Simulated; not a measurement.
The calculation used DFT PBE, scalar-relativistic, plane waves, PAW. Settings: cutoff 420 eV, Γ-centred meshes spaced at most about 0.3 Å⁻¹, and about 0.25 Å⁻¹ or finer for metals (2π included), Gaussian smearing. No spin polarisation.

Temperature and zero-point effects are left out.

Task: Order these relaxed structures of TaAl5 by energy, lowest first, with the energy over the lowest of them.
A. Space group F-43m (No. 216), cubic, a = 7.286 Å. Around Ta lie 16 Al at 3.02–3.16 Å; around Al on a site of symmetry 3m lie 6 Al at 2.57–2.58 Å, 3 Ta at 3.02 Å and 3 Al at 3.02 Å; Al on a site of symmetry -43m has 12 Al at 3.02 Å and 4 Ta at 3.16 Å.
B. Space group P6/mmm (No. 191), hexagonal, a = 5.116 Å, c = 4.453 Å. Ta has 6 Al at 2.95 Å and 12 Al at 3.39 Å; Al on a site of symmetry -6m2 is surrounded by 6 Al at 2.67 Å, 3 Al at 2.95 Å and 3 Ta at 2.95 Å; around Al on a site of symmetry mmm lie 8 Al at 2.56–2.67 Å and 4 Ta at 3.39 Å.
C. Space group P-62m (No. 189), hexagonal, a = 4.993 Å, c = 4.572 Å. Around Ta lie 12 Al at 2.82–2.88 Å; Al on a site of symmetry m2m is surrounded by 2 Ta at 2.82 Å and 10 Al at 2.83–2.90 Å; Al on a site of symmetry -6 is surrounded by 9 Al at 2.83–2.88 Å and 3 Ta at 2.88 Å.

Result: A (0 meV/atom), C (69 meV/atom), B (347 meV/atom). Forms: A F-43m; C P-62m; B CaCu5 type, P6/mmm. Counting all near atoms (those within 1.25 times the shortest distance at each site; a plus sign parts nearer from farther groups; a slash parts the counts of unlike sites): A has Ta 16, Al 6+6/16; C has Ta 12, Al 12; B has Ta 6+12, Al 8/6+6. All come from invented guesses.

These runs have no spin–orbit coupling, which can matter for Ta. Cells relaxed within their symmetry can be saddle points. Some types were kept out of the candidates beforehand, so the set may lack a known form.
